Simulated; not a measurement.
# TaSe2: one candidate of a structure search

Where does this trial cell of TaSe2 go when cell and atoms are let free?

Method: DFT PBE, scalar-relativistic, plane waves, PAW.

2 further runs of the same task are left out: 1 that didn't finish, 1 set aside as unsound or not needed. Runs told in other sessions of the task aren't counted.

## Step 1: The starting structure

It takes space group P-6m2 (No. 187, hexagonal). Conventional cell: a = 3.472 Å, b = 3.472 Å, c = 30.336 Å, α = 90.00°, β = 90.00°, γ = 120.00°. Ta (site symmetry -6m2) is surrounded by 6 Se at 2.61 Å. Around Se (site symmetry 3m) lie 3 Ta at 2.61 Å.

Structure file:

```cif
data_structure
_symmetry_space_group_name_H-M 'P 1'
_symmetry_Int_Tables_number 1
_cell_length_a 3.4717
_cell_length_b 3.4717
_cell_length_c 30.3362
_cell_angle_alpha 90.000
_cell_angle_beta 90.000
_cell_angle_gamma 120.000
_cell_volume 316.65
loop_
_atom_site_label
_atom_site_type_symbol
_atom_site_fract_x
_atom_site_fract_y
_atom_site_fract_z
_atom_site_occupancy
Ta1 Ta 0.66667 0.33333 0.30061 1
Se1 Se 0.33333 0.66667 0.35584 1
Se2 Se 0.33333 0.66667 0.24537 1
```

The start is the relaxed end of an invented cell (made as: species swapped into a sheet of the TaSe2 type), taken up again for a closer look.

Only a and b are periodic; c spans vacuum, so the box's volume, pressure and space group aren't properties of the sheet.

## Step 2: Probe: one point on a coarse mesh

The input, input.yaml:

```yaml
crystal:
  lattice:
    - [3.471728, 0.0, 0.0]
    - [-1.735864, 3.006605, 0.0]
    - [0.0, 0.0, 30.33619]
  atoms:
    - { symbol: Ta, position: [0.666667, 0.333333, 0.300607] }
    - { symbol: Se, position: [0.333333, 0.666667, 0.355835] }
    - { symbol: Se, position: [0.333333, 0.666667, 0.245367] }
  periodic: [true, true, false]
basis:
  ecutwfc: 420
kpoints:
  mp_grid: { grid: [6, 6, 1] }
hamiltonian:
  xc: pbe
scf:
  occupations: { method: gaussian, width: 0.1 }
  lower_state_search: "off"
output:
  forces: true
  stress: true
  eigenvalues: true
```

On the command line:

```console
$ dft run input.yaml --threads 1 --pin off --max-ram 3072MiB --backend cpu --events-out ev --progress --plain --runs-dir out
```

The log of the run, cut to the lines that bear on the results:

```text
Warning: the atoms were moved onto the symmetric positions of the space group found under crystal.symmetry.tolerance 1.0e-5 (fractional; no operation is sought that the atoms, as they stand in a round, miss by more than twice it, and no atom is moved by as much as it), and the run uses [...]
Warning: RAYON_NUM_THREADS=1 ignored (pool sized by the plan → 1); use --threads N
[...]
Pseudopotentials: kind: paw
Pseudopotential: Ta, paw, valence charge 13, recommended cutoff 420 eV (normal), Ta.paw
Pseudopotential: Se, paw, valence charge 16, recommended cutoff 420 eV (normal), Se.paw
Functional definition: PBE
[...]
Crystal: 3 atoms, lattice volume = 316.653 Å³
Basis set: ecut = 420 eV, 6167 PW (Γ), exchange–correlation on 48×48×432 points (8 copies of the dense FFT grid, shifted against one another)
Bands: 27, of which v1, the nominal top of the filled ones, is band 23 counted from 1 (22 counted from 0)
Symmetry: 12 space group operations
Space group: P-6m2 (ITA 187), of the structure as read, at distance tolerance 6.8e-5 Å
k-points: 7 of 36 (time reversal used)
[...]
SCF iter   1: F=—  HF=-20872.860711 eV  |F-HF|=—  |Δ(HF+E_count)|=         —  Δρ=1.94e-3  dr2=3.41e-2  ethr=1.77e-3  ⟨swp⟩=12.3  Hψ=1151  notcnv=0
[...]
SCF iter   7: F=-20872.865882 eV  HF=-20872.865881 eV  |F-HF|=3.86e-7  |Δ(HF+E_count)|=   1.42e-6  Δρ=4.61e-6  dr2=9.06e-8  ethr=2.22e-10  ⟨swp⟩=11.6  Hψ=1260  notcnv=0
[...]
SCF converged after 7 iterations
Free energy (F): -20872.865882 eV
[...]
E sigma→0 (E₀):  -20872.856096 eV
Entropy (-TS):   -0.019570 eV (-6.523 meV/atom)
Fermi energy:    -5.329889 eV
[...]
--- Forces (eV/Å), atoms counted from 1 ---
  atom   1  Ta     0.00000000    -0.00000000     0.00000000
  atom   2  Se     0.00000000    -0.00000000     0.01181750
  atom   3  Se    -0.00000000    -0.00000000    -0.01181750
[...]
--- 2D stress c σ (N/m, compression-positive) ---
       -0.042385       0.000000       0.000000
        0.000000      -0.042385       0.000000
        0.000000       0.000000       0.000000
  P = ½ c Tr σ = -0.0424 N/m
--- Band table (eV; the first three rows and the last of 7) ---
[...]
```

It took 5.5 s on 1 thread of Arm Neoverse V2, shared host; peak memory 0.43 GiB.

Read-out: largest force 0.01 eV/Å, gap on this mesh none (metal). The relaxation goes to the converged mesh at once.

## Step 3: Spin check on a coarse mesh

input.yaml: that of step 2 with these lines changed.

```diff
@@ -6,3 +6,3 @@
   atoms:
-    - { symbol: Ta, position: [0.666667, 0.333333, 0.300607] }
+    - { symbol: Ta, position: [0.666667, 0.333333, 0.300607], spin: 1.0 }
     - { symbol: Se, position: [0.333333, 0.666667, 0.355835] }
@@ -23 +23,4 @@
   eigenvalues: true
+  populations: true
+magnetization:
+  spin_polarized: true
```

On the command line:

```console
$ dft run input.yaml --threads 1 --pin off --max-ram 3072MiB --backend cpu --events-out ev --progress --plain --runs-dir out
```

The log of the run, cut to the lines that bear on the results:

```text
[...]
SCF converged after 16 iterations
Magnetization: 0.4307 μB (22.7153 up, 22.2847 down)
Absolute magnetization: 0.4402 μB (∫|ρ↑−ρ↓|, with the PAW one-centre terms)
Spin contamination: 0.0015 ħ² per cell (⟨S²⟩ above its minimum at these occupations)
Per-site moments (μB) at R_I (Å): [(0.21209469973240028, 1.0776621623183433), (0.014699016266804399, 1.0776621623183433), (0.014699016266804215, 1.0776621623183433)]
Free energy (F): -20872.870406 eV
[...]
E sigma→0 (E₀):  -20872.866469 eV
Entropy (-TS):   -0.007875 eV (-2.625 meV/atom)
Fermi energy:    -5.346801 eV
[...]
--- Forces (eV/Å), atoms counted from 1 ---
  atom   1  Ta    -0.00000000    -0.00000000     0.00000000
  atom   2  Se    -0.00000000     0.00000000    -0.01011967
  atom   3  Se    -0.00000000    -0.00000000     0.01011967
[...]
--- 2D stress c σ (N/m, compression-positive) ---
        0.096716       0.000000       0.000000
       -0.000000       0.096716       0.000000
        0.000000       0.000000       0.000000
  P = ½ c Tr σ = 0.0967 N/m
--- Band table (eV; the first three rows and the last of 14) ---
[...]
--- Löwdin populations: 3 sites ---
  site symbol       q [e]    m [muB]
     0     Ta     12.4519     0.3917
     1     Se     16.1772     0.0134
     2     Se     16.1772     0.0134
  spilling = 0.004304 (of n_electrons = 45.000000)
```

Wall time 28 s (1 thread of Arm Neoverse V2, shared host); peak memory 0.51 GiB.

Per atom:

```
atom  moment in the atom's sphere (μB)  Löwdin electrons
 Ta1                              0.21             12.45
 Se2                              0.01             16.18
 Se3                              0.01             16.18
```

The Löwdin counts miss 0.19 of the 45 electrons, which the atomic orbitals do not span, so they are no charges.

The same cell is solved with trial moments on Ta. The largest site moment that stays is 0.21 μB and the cell's total 0.43 μB. The workflow keeps spin only above 0.25 μB on a site, so the next run goes without spin, although a moment survived, so a magnetic state may lie a little lower.

## Step 4: Final relaxation

The input, input.yaml:

```yaml
crystal:
  lattice:
    - [3.471728, 0.0, 0.0]
    - [-1.735864, 3.006605, 0.0]
    - [0.0, 0.0, 30.33619]
  atoms:
    - { symbol: Ta, position: [0.666667, 0.333333, 0.300607] }
    - { symbol: Se, position: [0.333333, 0.666667, 0.355835] }
    - { symbol: Se, position: [0.333333, 0.666667, 0.245367] }
  periodic: [true, true, false]
basis:
  ecutwfc: 420
kpoints:
  mp_grid: { grid: [18, 18, 1] }
hamiltonian:
  xc: pbe
scf:
  occupations: { method: gaussian, width: 0.1 }
output:
  forces: true
  stress: true
  eigenvalues: true
  write_density: true
  write_potential: true
  elf: true
  volumetric_format: npy
relax:
  adjacent_minimum: "off"
  f_tol: 0.01
  max_steps: 80
  cell: { stress_2d_tol: 0.02 }
```

On the command line:

```console
$ dft run input.yaml --threads 1 --pin off --max-ram 3072MiB --backend cpu --events-out ev --progress --plain --runs-dir out
```

The log of the run, cut to the lines that bear on the results:

```text
Warning: the atoms were moved onto the symmetric positions of the space group found under crystal.symmetry.tolerance 1.0e-5 (fractional; no operation is sought that the atoms, as they stand in a round, miss by more than twice it, and no atom is moved by as much as it), and the run uses [...]
Warning: RAYON_NUM_THREADS=1 ignored (pool sized by the plan → 1); use --threads N
[...]
[... 4 set-up lines as earlier in the session ...]
[...]
Crystal: 3 atoms, lattice volume = 316.653 Å³
Basis set: ecut = 420 eV, 6167 PW (Γ), exchange–correlation on 48×48×432 points (8 copies of the dense FFT grid, shifted against one another)
Bands: 27, of which v1, the nominal top of the filled ones, is band 23 counted from 1 (22 counted from 0)
[... 2 set-up lines as earlier in the session ...]
[...]
Entropy (-TS):   -0.013943 eV (-4.648 meV/atom)
Fermi energy:    -5.380389 eV
[...]
--- Forces (eV/Å), atoms counted from 1 ---
  atom   1  Ta    -0.00000000    -0.00000000     0.00000000
  atom   2  Se    -0.00000000    -0.00000000     0.00081622
  atom   3  Se    -0.00000000    -0.00000000    -0.00081622
[...]
--- 2D stress c σ (N/m, compression-positive) ---
        0.003305       0.000000       0.000000
        0.000000       0.003305       0.000000
        0.000000       0.000000       0.000000
  P = ½ c Tr σ = 0.0033 N/m
--- Band table (eV; the first three rows and the last of 37) ---
[...]
--- Relaxed structure (1 steps of the walk, 1 accepted, 1 SCFs on fresh bases) ---
  F+E_penalty+E_count = -20872.86579304 eV   max|allowed force component| = 8.162e-4 eV/Å   (the final SCF, on the basis selected at the relaxed cell)
  cell:  # Å, volume = 316.6526 Å³
    - [3.471728206096881, 0.0, 0.0]
    - [-1.7358641030484405, 3.006604821514876, 0.0]
    - [0.0, 0.0, 30.33619]
  atoms:
    - { symbol: Ta, position: [0.6666666666666666, 0.3333333333333333, 0.30060300000000006] }
    - { symbol: Se, position: [0.33333333333333337, 0.6666666666666667, 0.35583700000000007] }
    - { symbol: Se, position: [0.33333333333333337, 0.6666666666666667, 0.24536900000000006] }
```

Run time: 85 s. Hardware: 1 thread of Arm Neoverse V2, shared host; peak memory 0.61 GiB.

Step by step:

```
step  energy from step 1 (eV/cell)  largest force component (eV/Å)  area (Å²)
   1                        0.0000                          0.0008     10.438
   2                        0.0000                          0.0008     10.438
```

Step 1 is the start. The plane-wave basis is chosen anew at step 2, where the geometry repeats and the energy can jump.

```
                                                before           after
                                 a (Å)           3.472           3.472
                                 b (Å)           3.472           3.472
                                 γ (°)           120.0           120.0
                        area (Å²/atom)            3.48            3.48
thickness between outermost nuclei (Å)            3.35            3.35
                 shortest distance (Å)           2.612           2.613
                           layer group  p-6m2 (No. 78)  p-6m2 (No. 78)
```

Density in a lattice plane of the grid's cell (edges 3.47 and 30.34 Å, at 0.667 of the third edge), which holds Se.

Values in e/Å³, 12 rows by 6 columns:
```
 0.00  0.00  0.00  0.00  0.00  0.00
 0.00  0.00  0.00  0.00  0.00  0.00
 0.00  0.00  0.00  0.00  0.00  0.00
 0.00  0.00  0.00  0.00  0.00  0.00
 0.00  0.00  0.00  0.00  0.00  0.00
 0.00  0.00  0.00  0.00  0.00  0.00
 0.01  0.02  0.03  0.02  0.01  0.00
 0.32  0.81  2.12  0.81  0.32  0.18
 0.35  3.15 37.72  3.17  0.35  0.14
 0.00  0.00  0.01  0.00  0.00  0.00
 0.00  0.00  0.00  0.00  0.00  0.00
 0.00  0.00  0.00  0.00  0.00  0.00
```
Columns run along the first of these edges and rows up along the second, over one cell in 6 and 12 even steps from the bottom left corner. Atoms in the plane (fractional): Se at (0.33, 0.36), Se at (0.33, 0.25).

ELF in the same plane.

Ten even steps from ' ' (0.00) to '@' (0.87):
```
            
            
            
            
            
            
            
            
            
            
            
--@@@@@@--  
####..####::
..::::::..::
####..####..
--@@@@@@--  
            
            
            
            
```
Columns run along the first of these edges and rows up along the second, over one cell in 6 and 20 even steps from the bottom left corner. Atoms in the plane (fractional): Se at (0.33, 0.36), Se at (0.33, 0.25).

Both are smooth fields of the valence electrons: close to the nuclei they are not physical.

Maxima of ELF outside the ion cores: 0.89 beside Se, off the lines to its neighbours, 1.0 Å from Se; 0.80 on the Se–Ta line, 0.9 Å from Se.

## Step 5: Changing settings: xc_grid 1, preconditioner none

input.yaml: that of step 4 with these lines changed.

```diff
@@ -12,2 +12,3 @@
   ecutwfc: 420
+  xc_grid: 1
 kpoints:
@@ -18,10 +19,7 @@
   occupations: { method: gaussian, width: 0.1 }
+  mixing: { preconditioner: none }
 output:
   forces: true
+  eigenvalues: true
   stress: true
-  eigenvalues: true
-  write_density: true
-  write_potential: true
-  elf: true
-  volumetric_format: npy
 relax:
```

On the command line:

```console
$ dft run input.yaml --threads 1 --pin off --max-ram 3072MiB --backend cpu --events-out ev --progress --plain --runs-dir out
```

The log of the run, cut to the lines that bear on the results:

```text
Warning: the atoms were moved onto the symmetric positions of the space group found under crystal.symmetry.tolerance 1.0e-5 (fractional; no operation is sought that the atoms, as they stand in a round, miss by more than twice it, and no atom is moved by as much as it), and the run uses [...]
Warning: RAYON_NUM_THREADS=1 ignored (pool sized by the plan → 1); use --threads N
[...]
[... 4 set-up lines as earlier in the session ...]
[...]
Crystal: 3 atoms, lattice volume = 316.653 Å³
Basis set: ecut = 420 eV, 6167 PW (Γ)
Bands: 27, of which v1, the nominal top of the filled ones, is band 23 counted from 1 (22 counted from 0)
[... 2 set-up lines as earlier in the session ...]
k-points: 37 of 324 (time reversal used)
[...]
Entropy (-TS):   -0.013943 eV (-4.648 meV/atom)
Fermi energy:    -5.380295 eV
[...]
--- Forces (eV/Å), atoms counted from 1 ---
  atom   1  Ta     0.00000000    -0.00000000     0.00000000
  atom   2  Se    -0.00000000    -0.00000000     0.00078055
  atom   3  Se    -0.00000000    -0.00000000    -0.00078055
[...]
--- 2D stress c σ (N/m, compression-positive) ---
        0.003378       0.000000       0.000000
        0.000000       0.003378       0.000000
        0.000000       0.000000       0.000000
  P = ½ c Tr σ = 0.0034 N/m
--- Band table (eV; the first three rows and the last of 37) ---
[...]
--- Relaxed structure (1 steps of the walk, 1 accepted, 1 SCFs on fresh bases) ---
  F+E_penalty+E_count = -20872.86575914 eV   max|allowed force component| = 7.806e-4 eV/Å   (the final SCF, on the basis selected at the relaxed cell)
  cell:  # Å, volume = 316.6526 Å³
    - [3.471728206096881, 0.0, 0.0]
    - [-1.7358641030484405, 3.006604821514876, 0.0]
    - [0.0, 0.0, 30.33619]
  atoms:
    - { symbol: Ta, position: [0.6666666666666666, 0.3333333333333333, 0.30060300000000006] }
    - { symbol: Se, position: [0.33333333333333337, 0.6666666666666667, 0.35583700000000007] }
    - { symbol: Se, position: [0.33333333333333337, 0.6666666666666667, 0.24536900000000006] }
```

It took 81 s on 1 thread of Arm Neoverse V2, shared host; peak memory 0.58 GiB.

```
    run     ending  energy change  gap (eV)  force (eV/Å)  cycles  time
 step 4  converged              0      0.00          0.00       -  85 s
variant  converged   0.0 meV/atom      0.00          0.00       -  81 s
```

Changing the numerical grids and mixing leaves the energy as it was (0.0 meV/atom).

## Step 6: Summary of results

| quantity | value |
| --- | --- |
| symmetry at the end (tolerance 0.05 Å) | layer group p-6m2 (No. 78) |
| relaxed cell | a = 3.472 Å, b = 3.472 Å, γ = 120.0° |
| area | 3.48 Å²/atom |
| thickness between outermost nuclei | 3.35 Å |
| energy over the elements | -0.82 eV/atom |
| gap on the mesh | none (metal) |

**Reading.** The layer group p-6m2 (No. 78) is kept, at nearly the size of the first guess. It lies below the elements, which doesn't yet make it stable: competing phases were not computed in this session. No finished test with a distortion of lower symmetry is shown, so the end may be a saddle point. Spin-orbit coupling is left out for Ta. Some metallic runs here have no spin polarisation while others do; where cell and settings agree, the difference is what magnetism gains. Other magnetic orders were not searched. The last relaxation has no spin, and with this many d or unpaired electrons a magnetic state may lie lower.
